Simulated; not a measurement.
Theory: DFT PBE+D3(BJ), scalar-relativistic, plane waves, PAW. All cells share a 420 eV cutoff and Γ-centred k meshes spaced at most about 0.3 Å⁻¹ (about 0.25 or finer for metals, 2π included). No spin polarisation.

These are static total energies at zero pressure.

Compare these two cells of HC2, each relaxed at this level.

1.

```yaml
crystal:
  lattice:
    - [-1.17482, 1.17482, 3.00821]
    - [1.17482, -1.17482, 3.00821]
    - [1.17482, 1.17482, -3.00821]
  atoms:
    - { symbol: H, position: [0.00000, 0.00000, 0.00000] }
    - { symbol: C, position: [0.77551, 0.77551, 0.00000] }
    - { symbol: C, position: [0.22449, 0.22449, 0.00000] }
```

2.

```yaml
crystal:
  lattice:
    - [2.32457, 0.00000, 0.00000]
    - [0.00000, 2.32457, 0.00000]
    - [0.00000, 0.00000, 7.81954]
  atoms:
    - { symbol: H, position: [0.00000, 0.50000, 0.66973] }
    - { symbol: H, position: [0.50000, 0.00000, 0.33027] }
    - { symbol: C, position: [0.00000, 0.50000, 0.52948] }
    - { symbol: C, position: [0.50000, 0.00000, 0.47052] }
    - { symbol: C, position: [0.00000, 0.00000, 0.00000] }
    - { symbol: C, position: [0.50000, 0.50000, 0.00000] }
```

Question: Which would you expect to be lower, and how large is the difference?

Answer: Cell 2 is lower, by 241 meV/atom. Cell 1 has space group I4/mmm (No. 139), 5.5 Å³/atom and no gap on its mesh; cell 2 has space group P4/nmm (No. 129), 7.0 Å³/atom and no gap. Counting C atoms around H (those within 1.25 times the shortest such distance or 1.15 times the sum of covalent radii, 1.27 where that leaves under three), cell 1 has H 2 and cell 2 has H 1. Cell 1 and cell 2 both hold C–C nets. Even the lower one lies +1.43 eV/atom against the reference forms of the elements (uncorrected), so neither is stable at this level. In cell 1, H is surrounded by 2 C at 1.35 Å; around C lie 1 H at 1.35 Å and 4 C at 1.69 Å. In cell 2, H has 1 C at 1.10 Å; C on a site of symmetry 4mm has 1 H at 1.10 Å and 4 C at 1.71 Å; C on a site of symmetry -4m2 has 4 C at 1.64 Å. Both come from invented guesses. The lowest form computed isn't among them: it has space group P6/mmm (No. 191), 10.3 Å³/atom and lies 0.68 eV/atom below the best shown.

In I4/mmm an odd number of electrons in the primitive cell allows no gap without spin; a larger cell or a magnetic state could open one. With hydrogen, zero-point motion can shift such differences by 10 meV/atom or more. Cells relaxed within their symmetry can be saddle points. Some types were kept out of the candidates beforehand, so the set may lack a known form.
